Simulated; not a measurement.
# IrO₂, a known structure type with other elements, at an estimated volume

```yaml
crystal:
  lattice:
    - [4.65786, 0.00000, 0.00000]
    - [0.00000, 4.65786, 0.00000]
    - [0.00000, 0.00000, 3.06185]
  atoms:
    - { symbol: Ir, position: [0.00000, 0.00000, 0.00000] }
    - { symbol: Ir, position: [0.50000, 0.50000, 0.50000] }
    - { symbol: O, position: [0.30400, 0.30400, 0.00000] }
    - { symbol: O, position: [0.69600, 0.69600, 0.00000] }
    - { symbol: O, position: [0.80400, 0.19600, 0.50000] }
    - { symbol: O, position: [0.19600, 0.80400, 0.50000] }
```

Single point with PBE, with U_eff = 2.47 eV on Ir d (all-electron-ortho-atomic projectors), collinear spin. Cutoff 420 eV, PAW datasets, 5×5×8 Γ-centred k mesh, fermi-dirac filling (width 0.1 eV).

The state carries no moments; the state need not be the lowest.

Question: Which atom feels the largest force, and which way?

Answer: The largest is on O3 (and as large on other atoms): 0.12 eV/Å, components (-0.09, -0.09, 0.00). It makes 0° with the line to a nearest neighbour, Ir1 at 2.00 Å, pointing towards it.

Question: What happens at the Fermi level?

Answer: It is a metal, with about 3.2 states/eV a cell as the mean within 0.25 eV of the Fermi level, mostly O p (50 %) and Ir d (48 %).

Question: Is the cell too large or too small?

Answer: The pressure is -0.5 GPa (compression positive), so with the atoms held at these fractions the cell would first shrink. The principal stresses -6.4, -6.4, 11.2 GPa differ, so its shape would change too.

Question: How is the charge shared?

Answer: Bader charges in e: Ir +1.73, O -0.87. In the mean Ir gives up most and O takes most.

Question: Describe some of the short contacts.

Answer: Ir–O at 2.00 Å: least valence density 0.84 e/Å³ and ELF 0.23 there. These are pseudo-fields; inside the PAW spheres they differ from the all-electron ones.

Origin: a known structure type with other elements, at an estimated volume, so it need not be a known compound.

Timing: the run behind this (6 atoms in its input) needed 74 s of wall time on one thread (processor not recorded). The program was a development build.
